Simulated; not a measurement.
# SiO2: properties of a relaxed candidate

This session takes a relaxed cell of SiO2 and sets out to get the carriers' masses and repeat the electronic structure at other levels of theory.

Computed with an electronic-structure code (DFT PBE, scalar-relativistic, plane waves, PAW, unless a step names another level, unless a step's input says otherwise).

1 further run of the same task is left out (set aside as unsound or not needed).

**1. The structure to begin with**

The structure is tetragonal, space group I4_1/amd (No. 141). Conventional cell: a = 3.527 Å, b = 3.527 Å, c = 8.520 Å, α = 90.00°, β = 90.00°, γ = 90.00°. Si (site symmetry -4m2) is surrounded by 6 O at 1.77 to 1.80 Å. Around O (site symmetry 2mm) lie 3 Si at 1.77 to 1.80 Å.

As a file:

```
Si O
1.0
    -1.76336    1.76336    4.26024
     1.76336   -1.76336    4.26024
     1.76336    1.76336   -4.26024
Si O
2 4
Direct
  0.00000 0.00000 0.00000
  0.75000 0.25000 0.50000
  0.79217 0.79217 0.00000
  0.95783 0.45783 0.50000
  0.54217 0.04217 0.50000
  0.20783 0.20783 0.00000
```

It is the end of an earlier relaxation with the same method, from a generated guess; it needn't be the stable form of this composition. At a tolerance of 0.02 Å it has space group I4_1/amd (No. 141); it has 8.83 Å³/atom, an uncorrected energy of -2.54 eV/atom over the elements and, on its mesh, gap 5.80 eV.

**2. Seeking the band edges over the whole zone**

input.yaml

```yaml
crystal:
  lattice:
    - [-1.7633636022, 1.7633636022, 4.26023994]
    - [1.7633636022, -1.7633636022, 4.26023994]
    - [1.7633636022, 1.7633636022, -4.26023994]
  atoms:
    - { symbol: Si, position: [0.0, 0.0, 0.0] }
    - { symbol: Si, position: [0.75, 0.25, 0.5] }
    - { symbol: O, position: [0.7921739404, 0.7921739404, 0.0] }
    - { symbol: O, position: [0.9578260596, 0.4578260596, 0.5] }
    - { symbol: O, position: [0.5421739404, 0.0421739404, 0.5] }
    - { symbol: O, position: [0.2078260596, 0.2078260596, 0.0] }
basis:
  ecutwfc: 420
kpoints:
  mp_grid: { grid: [10, 10, 10] }
  band_path: { path: [VBM, CBM], npoints: 2 }
hamiltonian:
  xc: pbe
scf:
  occupations: { method: gaussian, width: 0.02 }
output:
  forces: false
  stress: false
  eigenvalues: true
checkpoint:
  read: start.run
  write: ck
  compress: false
  write_wavefunctions: false
  write_every: 100000
```

The run is started by

```sh
> dft run input.yaml --threads 1 --pin off --max-ram 2560MiB --backend cpu --events-out ev --progress --plain --runs-dir out
```

What it wrote (excerpt; [...] marks lines left out):

```text
Warning: checkpoint.read: basis.xc_grid differs: saved 2, current 1 (points along each axis for each point of the dense box; where the key is left out runs that use forces, runs that use the stress, dielectric runs by a finite field, finite-displacement phonons, runs of [...]
Warning: RAYON_NUM_THREADS=1 ignored (pool sized by the plan → 1); use --threads N
[...]
Pseudopotentials: kind: paw
Pseudopotential: Si, paw, valence charge 4, recommended cutoff 420 eV (normal), Si.paw
Pseudopotential: O, paw, valence charge 6, recommended cutoff 420 eV (normal), O.paw
Functional definition: PBE
[...]
Crystal: 6 atoms, lattice volume = 52.988 Å³
Basis set: ecut = 420 eV, 1055 PW (Γ)
Bands: 22, of which v1, the nominal top of the filled ones, is band 16 counted from 1 (15 counted from 0)
Symmetry: 16 space group operations
Space group: I41/amd (ITA 141), of the structure as read, at distance tolerance 3.8e-5 Å
k-points: 102 of 1000
[...]
SCF iter   1: F=—  HF=-3546.747740 eV  |F-HF|=—  |Δ(HF+E_count)|=         —  Δρ=3.81e-6  dr2=1.95e-9  ethr=2.96e-7  ⟨swp⟩=3.0  Hψ=19276  notcnv=0
[...]
SCF iter   2: F=-3546.747740 eV  HF=-3546.747740 eV  |F-HF|=4.18e-11  |Δ(HF+E_count)|=   2.24e-8  Δρ=2.32e-6  dr2=1.02e-9  ethr=6.09e-12  ⟨swp⟩=6.2  Hψ=9093  notcnv=0
[...]
NSCF: frozen V_eff on 30 k-points
NSCF: frozen V_eff on 30 k-points
NSCF: frozen V_eff on 30 k-points
NSCF: frozen V_eff on 30 k-points
NSCF: frozen V_eff on 9 k-points
NSCF: frozen V_eff on 4 k-points
NSCF: frozen V_eff on 9 k-points
NSCF: frozen V_eff on 9 k-points
NSCF: frozen V_eff on 9 k-points
NSCF: frozen V_eff on 6 k-points
NSCF: frozen V_eff on 6 k-points
NSCF: frozen V_eff on 6 k-points
NSCF: frozen V_eff on 3 k-points
SCF converged after 2 iterations
Free energy (F): -3546.747740 eV
[...]
E sigma→0 (E₀):  -3546.747740 eV
Fermi energy:    10.646324 eV
[...]
--- Band table (eV; the first three rows and the last of 102) ---
  k-point 0: bands = ["-13.5389", "-10.6806", "-9.6202", "-8.8535", "0.3089", "0.3089", "1.4296", "1.6119", "2.4765", "2.4765", "4.1794", "6.2747", "6.9006", "6.9006", "7.0936", "7.0936", "13.5440", "16.0905", "18.8566", "19.6331", "19.7034", "21.3809"]
[...]
```

Run time: 11 s. Hardware: 1 thread of Intel Xeon Platinum 8259CL at 2.50GHz (Skylake/Cascade Lake), shared host; peak memory 0.42 GiB.

start.run is the saved state of the run that this one goes on from.

**3. Levels beside the edges**

Changes to input.yaml since step 2:

```diff
@@ -16,3 +16,2 @@
   mp_grid: { grid: [10, 10, 10] }
-  band_path: { path: [VBM, CBM], npoints: 2 }
 hamiltonian:
@@ -25,2 +24,35 @@
   eigenvalues: true
+  eigenstates:
+    kpoints:
+      - [-0.005208, 0.0, 0.427083]
+      - [-0.010820961, 0.005612961, 0.432695961]
+      - [0.000404961, -0.005612961, 0.421470039]
+      - [0.000404961, -0.005612961, 0.432695961]
+      - [-0.010820961, 0.005612961, 0.421470039]
+      - [0.008352765, 0.013560765, 0.413522235]
+      - [-0.018768765, -0.013560765, 0.440643765]
+      - [-0.005208, 0.0, 0.435020925]
+      - [-0.005208, 0.0, 0.419145075]
+      - [0.000411946, 0.013557871, 0.421463054]
+      - [-0.010827946, -0.013557871, 0.432702946]
+      - [0.008349871, 0.005619946, 0.421463054]
+      - [-0.018765871, -0.005619946, 0.432702946]
+      - [0.002621311, 0.007829311, 0.425734977]
+      - [-0.013037311, -0.007829311, 0.428431023]
+      - [0.0, 0.0, 0.0]
+      - [-0.005612961, 0.005612961, 0.005612961]
+      - [0.005612961, -0.005612961, -0.005612961]
+      - [0.005612961, -0.005612961, 0.005612961]
+      - [-0.005612961, 0.005612961, -0.005612961]
+      - [0.013560765, 0.013560765, -0.013560765]
+      - [-0.013560765, -0.013560765, 0.013560765]
+      - [0.0, 0.0, 0.007937925]
+      - [0.0, 0.0, -0.007937925]
+      - [0.005619946, 0.013557871, -0.005619946]
+      - [-0.005619946, -0.013557871, 0.005619946]
+      - [0.013557871, 0.005619946, -0.005619946]
+      - [-0.013557871, -0.005619946, 0.005619946]
+      - [0.007829311, 0.007829311, -0.001348023]
+      - [-0.007829311, -0.007829311, 0.001348023]
+    e_range: [-7.286947, 7.286947]
 checkpoint:
```

The run is started by

```sh
> dft run input.yaml --threads 1 --pin off --max-ram 2560MiB --backend cpu --events-out ev --progress --plain --runs-dir out
```

What it wrote (excerpt; [...] marks lines left out):

```text
[...]
NSCF: frozen V_eff on 30 k-points
SCF converged after 2 iterations
Free energy (F): -3546.747740 eV
[...]
E sigma→0 (E₀):  -3546.747740 eV
Fermi energy:    10.646324 eV
[...]
--- Band table (eV; the first three rows and the last of 102) ---
  k-point 0: bands = ["-13.5389", "-10.6806", "-9.6202", "-8.8535", "0.3089", "0.3089", "1.4296", "1.6119", "2.4765", "2.4765", "4.1794", "6.2747", "6.9006", "6.9006", "7.0936", "7.0936", "13.5440", "16.0905", "18.8566", "19.6331", "19.7034", "21.3809"]
[...]
```

Wall time 7.1 s (1 thread of Intel Xeon Platinum 8259CL at 2.50GHz (Skylake/Cascade Lake), shared host); peak memory 0.42 GiB.

The search puts the valence top at k = (-0.005, 0.000, 0.427) and the conduction bottom at (0.000, 0.000, 0.000), 5.79 eV apart.

Curvature masses (electron masses; step 0.02 1/Å; n/a where the band is flat or the point is no extremum):

```csv
carrier,band,x,y,z,[110],[101],[011],[111]
hole,16,1.87,1.75,16.75,1.55,3.40,3.28,2.20
electron,17,0.40,0.40,0.44,0.40,0.42,0.42,0.41
```

**4. The same geometry with r2SCAN**

input.yaml

```yaml
crystal:
  lattice:
    - [-1.7633636022, 1.7633636022, 4.26023994]
    - [1.7633636022, -1.7633636022, 4.26023994]
    - [1.7633636022, 1.7633636022, -4.26023994]
  atoms:
    - { symbol: Si, position: [0.0, 0.0, 0.0] }
    - { symbol: Si, position: [0.75, 0.25, 0.5] }
    - { symbol: O, position: [0.7921739404, 0.7921739404, 0.0] }
    - { symbol: O, position: [0.9578260596, 0.4578260596, 0.5] }
    - { symbol: O, position: [0.5421739404, 0.0421739404, 0.5] }
    - { symbol: O, position: [0.2078260596, 0.2078260596, 0.0] }
basis:
  ecutwfc: 500
kpoints:
  mp_grid: { grid: [10, 10, 10] }
  band_path:
    path:
      - [[0.0, 0.0, 0.0], [0.0, 0.0, 0.5], [0.25, 0.25, 0.25], [0.0, 0.5, 0.0], [0.0, 0.0, 0.0], [0.5, 0.5, -0.5], [0.29283075, 0.70716925, -0.29283075]]
      - [[-0.29283075, 0.29283075, 0.29283075], [0.0, 0.0, 0.0]]
      - [[0.0, 0.0, 0.5], [-0.08566149, 0.08566149, 0.5]]
      - [[0.5, 0.5, -0.08566149], [0.5, 0.5, -0.5]]
    npoints: 14
hamiltonian:
  xc: r2scan
scf:
  occupations: { method: gaussian, width: 0.02 }
  n_extra_bands: 15
output:
  forces: true
  stress: true
  eigenvalues: true
  populations: true
  dos: { projected: true, de: 0.02, nscf_kmesh: { grid: [15, 15, 15] } }
  bader: true
```

The run is started by

```sh
> dft run input.yaml --threads 1 --pin off --max-ram 2560MiB --backend cpu --events-out ev --progress --plain --runs-dir out
```

What it wrote:

```text
Warning: RAYON_NUM_THREADS=1 ignored (pool sized by the plan → 1); use --threads N
scf.n_extra_bands = 15 over 16 filled bands (N_el = 32.0): the run solves 31 bands
Engine: dft, x86_64-unknown-linux-gnu
[... 1 set-up line as earlier in the session ...]
Pseudopotential: Si, paw, valence charge 4, recommended cutoff 500 eV (meta_gga), Si.paw
Pseudopotential: O, paw, valence charge 6, recommended cutoff 500 eV (meta_gga), O.paw
Functional definition: r2SCAN
  parameter k0 = 0.174
  parameter k1 = 0.065
  parameter a1 = 4.9479
  exchange = r2scan_x(k0 = k0, k1 = k1, a1 = a1)
  correlation = r2scan_c
Crystal: 6 atoms, lattice volume = 52.988 Å³
Basis set: ecut = 500 eV, 1347 PW (Γ), exchange–correlation on 160×160×160 points (64 copies of the dense FFT grid, shifted against one another)
Bands: 31, of which v1, the nominal top of the filled ones, is band 16 counted from 1 (15 counted from 0)
[... 2 set-up lines as earlier in the session ...]
k-points: 102 of 1000
Non-local potential: Si, projectors of the file, l = 0: 2, l = 1: 2, l = 2: 2
Non-local potential: O, projectors of the file, l = 0: 2, l = 1: 2, l = 2: 1
PAW form: soft (Blöchl's): semilocal exchange-correlation on the pseudo side does not see the compensation charge
PAW frozen core: Si, regenerated for the run's functional (the file was generated under x = pbe(κ = 0.804, μ = 0.2195149727645171), c = pbe(β = 0.06672455060314922))
PAW frozen core: O, regenerated for the run's functional (the file was generated under x = pbe(κ = 0.804, μ = 0.2195149727645171), c = pbe(β = 0.06672455060314922))
PAW one-centre angular grid: Si, 302 points (default); XC on 160 Gauss nodes
PAW one-centre angular grid: O, 302 points (default); XC on 160 Gauss nodes
Initial density: superposition of atomic densities (neutral atoms: chi_scale 0, normalization atom), corrected by the library's trained network
Initial wavefunctions: pseudopotential atomic-orbital guess
Functional: x = r2scan, c = r2scan; τ floored in thin density (d = 2e-4 eV/Å³)
SCF iter   1: F=—  HF=-3558.569783 eV  |F-HF|=—  |Δ(HF+E_count)|=         —  Δρ=1.13e-2  dr2=5.93e-2  dr2_τ=4.86e-1  ethr=1.77e-3  ⟨swp⟩=6.2  Hψ=17162  notcnv=0  defer=153
preconditioner: auto → none  [insulator: Δε(μ)=6.645 eV  Ē_g=22.766 eV  σ=0.020 eV  W_gap=1.00  n_scr=10 (ndim 8)  ℏωp=28.9 eV  f_vac=0.005  D(μ)=0.00/eV (n_scr^D=0)  ε∞_Penn≈2.6]
SCF iter   2: F=—  HF=-3558.862368 eV  |F-HF|=—  |Δ(HF+E_count)|=   2.93e-1  Δρ=6.48e-3  dr2=7.34e-3  dr2_τ=1.77e-3  ethr=1.85e-4  ⟨swp⟩=3.0  Hψ=6716  notcnv=0  defer=863
SCF iter   3: F=—  HF=-3558.864704 eV  |F-HF|=—  |Δ(HF+E_count)|=   2.34e-3  Δρ=2.19e-3  dr2=9.95e-4  dr2_τ=1.39e-4  ethr=2.29e-5  ⟨swp⟩=3.0  Hψ=4490  notcnv=0  defer=863
SCF iter   4: F=—  HF=-3558.864972 eV  |F-HF|=—  |Δ(HF+E_count)|=   2.68e-4  Δρ=2.91e-4  dr2=3.28e-5  dr2_τ=2.85e-6  ethr=3.11e-6  ⟨swp⟩=2.0  Hψ=3979  notcnv=0  defer=863
SCF iter   5: F=—  HF=-3558.864965 eV  |F-HF|=—  |Δ(HF+E_count)|=   7.23e-6  Δρ=1.05e-4  dr2=4.13e-6  dr2_τ=2.91e-7  ethr=1.03e-7  ⟨swp⟩=2.0  Hψ=3748  notcnv=0  defer=863
SCF iter   6: F=—  HF=-3558.864966 eV  |F-HF|=—  |Δ(HF+E_count)|=   8.85e-7  Δρ=3.25e-5  dr2=4.01e-7  dr2_τ=1.18e-8  ethr=1.29e-8  ⟨swp⟩=2.6  Hψ=4077  notcnv=0  defer=863
SCF iter   7: F=-3558.864966 eV  HF=-3558.864966 eV  |F-HF|=1.65e-10  |Δ(HF+E_count)|=   6.41e-8  Δρ=1.37e-6  dr2=4.05e-10  dr2_τ=2.24e-10  ethr=3.13e-10  ⟨swp⟩=11.1  Hψ=18112  notcnv=0
SCF 1 converged in 7 iterations: F = -3558.864966 eV  dr2 = 4.05e-10
NSCF: frozen V_eff on 130 k-points
NSCF: frozen V_eff on 288 k-points
SCF converged after 7 iterations
Free energy (F): -3558.864966 eV
Harris-Foulkes:  -3558.864966 eV  (|F-HF|=1.65e-10)
Internal energy: -3558.864966 eV  (E = F + TS)
E sigma→0 (E₀):  -3558.864966 eV
Fermi energy:    10.663314 eV
--- Per-component energies (eV) ---
  E_band       = -16.420644
  E_kinetic    = 814.336644
  E_local      = -1436.023612  (includes V_loc(G=0)·N_el)
  E_nonlocal   = 230.661719
  E_hartree    = 515.680406
  E_xc         = -402.188700
  E_vxc        = -531.700995  (∫ρ·V_xc dr)
  E_paw        = -1682.108546  (= ΣΔE_a)
  E_vpaw       = -157.302202  (= ΣTr[D̂ρ^β])
  E_aug_tail   = 0.004344  (compensation charges beyond the density's cutoff)
  E_vtau       = 32.242958  (kinetic-family band-sum trace: ∫τ·v_τ [+ j·A + Jᵃ·Aᵃ] dr)
  E_ewald      = -1598.946593
  E_core_change = -0.280630  (= ΣΔE_core)
  E_smearing   = -0.000000  (= −TS)
  E_closure    = 0.000000  (closes the sum)
  Σ components = -3558.864966   (vs F -3558.864966, Δ=0.00e0)
--- Forces (eV/Å), atoms counted from 1 ---
  atom   1  Si     0.00000000     0.00000000     0.00000000
  atom   2  Si    -0.00000000    -0.00000000     0.00000000
  atom   3  O     -0.00000000     0.00000000     0.11476593
  atom   4  O     -0.00000000    -0.00000000    -0.11476593
  atom   5  O      0.00000000     0.00000000     0.11476593
  atom   6  O      0.00000000    -0.00000000    -0.11476593
  max |Σ_I F_I| component: 2.78e-17 eV/Å
--- Stress (GPa, compression-positive) ---
       -8.423099       0.000000      -0.000000
        0.000000      -8.423099       0.000000
        0.000000       0.000000      -9.145290
  P = ⅓ Tr σ = -8.6638 GPa (-86.638 kbar)
--- Band table (eV; the first three rows and the last of 102) ---
  k-point 0: bands = ["-14.9474", "-12.1179", "-11.0546", "-10.2970", "-0.2203", "-0.2203", "0.8974", "1.1993", "2.0001", "2.0001", "3.6910", "5.8538", "6.4717", "6.4717", "6.6356", "6.6356", "14.0079", "16.6715", "19.1764", "20.3150", "20.3449", "22.0731", "22.1553", "22.1553", "22.1931", "22.1931", "22.8692", "25.4244", "25.4244", "25.7530", "26.9376"]
  k-point 1: bands = ["-14.8138", "-12.1402", "-11.0395", "-10.4572", "-1.0357", "0.1084", "0.6268", "1.5439", "2.0921", "2.6501", "4.0534", "5.6777", "5.9305", "6.2356", "6.4487", "6.7230", "14.5559", "16.5952", "19.5412", "20.2491", "20.4406", "21.3152", "21.9470", "22.0145", "22.4302", "22.6095", "22.9801", "25.1288", "25.9679", "26.3010", "27.3811"]
  k-point 2: bands = ["-14.4249", "-12.1899", "-11.0431", "-10.8542", "-2.0453", "0.4706", "0.6909", "0.9578", "3.3268", "3.8607", "4.4608", "4.9064", "5.2319", "5.2677", "6.3821", "6.9206", "15.7676", "16.5862", "20.1886", "20.2662", "20.5619", "20.6940", "21.1249", "21.6049", "22.2274", "22.9829", "24.0593", "25.2477", "27.0284", "27.0438", "27.4102"]
  k-point 101: bands = ["-13.8772", "-13.8772", "-10.4319", "-10.4319", "-0.6899", "-0.6899", "2.6270", "2.6270", "3.1178", "3.1178", "3.4339", "3.4339", "5.2288", "5.2288", "6.8521", "6.8521", "15.4410", "15.4410", "18.2230", "18.2230", "20.3353", "20.3353", "22.2149", "22.2149", "22.8507", "22.8507", "24.5784", "24.5784", "26.0818", "26.0818", "29.5138"]
--- Löwdin populations: 6 sites ---
  site symbol       q [e]
     0     Si      2.2685
     1     Si      2.2685
     2      O      6.7651
     3      O      6.7651
     4      O      6.7651
     5      O      6.7651
  spilling = 0.012582 (of n_electrons = 32.000000)
--- Bader charges: 6 sites ---
  site symbol  charge [e]  shift [e]
     0     Si      3.3372     0.0123
     1     Si      3.3372     0.0123
     2      O     -1.6686     0.0062
     3      O     -1.6686     0.0062
     4      O     -1.6686     0.0062
     5      O     -1.6686     0.0062
  estimated error of the sums over rays = 4.0e-4 e
```

It took 2.2 min on 1 thread of Intel Xeon Platinum 8259CL at 2.50GHz (Skylake/Cascade Lake), shared host; peak memory 0.82 GiB.

By site:

```csv
atom,Löwdin electrons,Bader charge (e),Bader volume (Å³)
Si1,2.27,+3.34,2.6
Si2,2.27,+3.34,2.6
O3,6.77,-1.67,12.0
O4,6.77,-1.67,12.0
O5,6.77,-1.67,12.0
O6,6.77,-1.67,12.0
```

The Löwdin counts miss 0.40 of the 32 electrons, which the atomic orbitals do not span, so they are no charges.

bands.tsv at the labelled points (eV, zero at the valence-band top; the bands nearest the gap):

```tsv
point	band 13	band 14	band 15	band 16	band 17	band 18	band 19
Γ	-0.86	-0.86	-0.69	-0.69	6.68	9.34	11.85
X	-2.04	-2.04	-0.10	-0.10	10.60	10.60	11.88
P	-1.94	-1.94	-0.03	-0.03	11.09	11.09	11.29
N	-1.90	-1.84	-1.26	-1.25	9.65	9.71	11.87
Γ	-0.86	-0.86	-0.69	-0.69	6.68	9.34	11.85
M	-2.10	-2.10	-0.48	-0.48	8.11	8.11	10.89
S	-1.86	-1.61	-1.20	-0.91	9.13	9.83	11.50
S0	-1.86	-1.61	-1.20	-0.91	9.13	9.83	11.50
Γ	-0.86	-0.86	-0.69	-0.69	6.68	9.34	11.85
X	-2.04	-2.04	-0.10	-0.10	10.60	10.60	11.88
R	-1.93	-1.93	-0.13	-0.13	10.37	10.37	11.56
G	-1.93	-1.93	-0.13	-0.13	10.37	10.37	11.56
M	-2.10	-2.10	-0.48	-0.48	8.11	8.11	10.89
```

Highest filled and lowest empty level along the path:

```
distance (1/Å)  highest filled (eV)  lowest empty (eV)
          0.00                -0.69               6.68
          0.36                -0.53               7.70
          0.72                -0.21               9.56
          1.08                 0.00              10.74
          1.31                -0.10              10.61
          1.42                -0.07              10.71
          1.52                -0.04              10.90
          1.63                -0.03              11.09
          1.88                -0.11              10.33
          2.14                -0.45               9.88
          2.39                -1.04               9.68
          2.66                -1.18               9.28
          2.93                -0.99               8.54
          3.21                -0.78               7.31
          3.48                -0.69               6.68
          3.69                -0.60               7.04
          3.90                -0.53               7.78
          4.12                -0.48               8.05
          4.33                -0.50               8.12
          4.54                -0.64               8.19
          4.75                -0.89               8.49
          4.96                -0.91               9.13
          5.18                -1.26               9.51
          5.48                -1.02               8.59
          5.78                -0.76               7.12
          6.00                -0.10              10.60
          6.06                -0.10              10.57
          6.13                -0.11              10.50
          6.19                -0.12              10.42
          6.29                -0.17              10.27
          6.59                -0.48               9.49
          6.89                -0.74               8.56
          7.19                -0.49               8.13
```

Counts of states by energy window (eV from the valence-band top), total and by projection:

```csv
from,to,total,Si 3s,Si 3p,O 2s,O 2p
-6,-5,2.30,0.05,0.34,0.09,1.79
-5,-4,2.67,0.07,0.33,0.10,2.14
-4,-3,2.42,0.04,0.21,0.06,2.07
-3,-2,4.24,0.02,0.17,0.04,3.91
-2,-1,3.54,0.01,0.05,0.02,3.38
-1,0,3.21,0.00,0.02,0.01,3.13
0,1,0.00,0.00,0.00,0.00,0.00
1,2,0.00,0.00,0.00,0.00,0.00
2,3,0.00,0.00,0.00,0.00,0.00
3,4,0.00,0.00,0.00,0.00,0.00
4,5,0.00,0.00,0.00,0.00,0.00
5,6,0.00,0.00,0.00,0.00,0.00
6,7,0.01,0.01,0.00,0.00,0.00
7,8,0.15,0.08,0.01,0.05,0.01
8,9,0.91,0.46,0.07,0.13,0.17
9,10,2.14,0.95,0.34,0.23,0.42
10,11,1.42,0.22,0.65,0.20,0.14
```

A further 14 or so states lie below the table's range.

**5. Seeking the band edges over the whole zone (r2SCAN)**

input.yaml

```yaml
crystal:
  lattice:
    - [-1.7633636022, 1.7633636022, 4.26023994]
    - [1.7633636022, -1.7633636022, 4.26023994]
    - [1.7633636022, 1.7633636022, -4.26023994]
  atoms:
    - { symbol: Si, position: [0.0, 0.0, 0.0] }
    - { symbol: Si, position: [0.75, 0.25, 0.5] }
    - { symbol: O, position: [0.7921739404, 0.7921739404, 0.0] }
    - { symbol: O, position: [0.9578260596, 0.4578260596, 0.5] }
    - { symbol: O, position: [0.5421739404, 0.0421739404, 0.5] }
    - { symbol: O, position: [0.2078260596, 0.2078260596, 0.0] }
basis:
  ecutwfc: 500
kpoints:
  mp_grid: { grid: [10, 10, 10] }
  band_path: { path: [VBM, CBM], npoints: 2 }
hamiltonian:
  xc: r2scan
scf:
  occupations: { method: gaussian, width: 0.02 }
output:
  forces: false
  stress: false
  eigenvalues: true
checkpoint:
  read: start.run
  write: ck
  compress: false
  write_wavefunctions: false
  write_every: 100000
```

The run is started by

```sh
> dft run input.yaml --threads 1 --pin off --max-ram 2560MiB --backend cpu --events-out ev --progress --plain --runs-dir out
```

What it wrote (excerpt; [...] marks lines left out):

```text
[...]
SCF converged after 2 iterations
Free energy (F): -3558.864966 eV
[...]
E sigma→0 (E₀):  -3558.864966 eV
Fermi energy:    10.663308 eV
[...]
--- Band table (eV; the first three rows and the last of 102) ---
  k-point 0: bands = ["-14.9474", "-12.1179", "-11.0546", "-10.2970", "-0.2203", "-0.2203", "0.8974", "1.1993", "2.0001", "2.0001", "3.6910", "5.8538", "6.4717", "6.4717", "6.6356", "6.6356", "14.0079", "16.6715", "19.1764", "20.3150", "20.3449", "22.0731"]
[...]
```

It took 20 s on 1 thread of Intel Xeon Platinum 8259CL at 2.50GHz (Skylake/Cascade Lake), shared host; peak memory 0.61 GiB.

(Continued in part 2 of 2.)
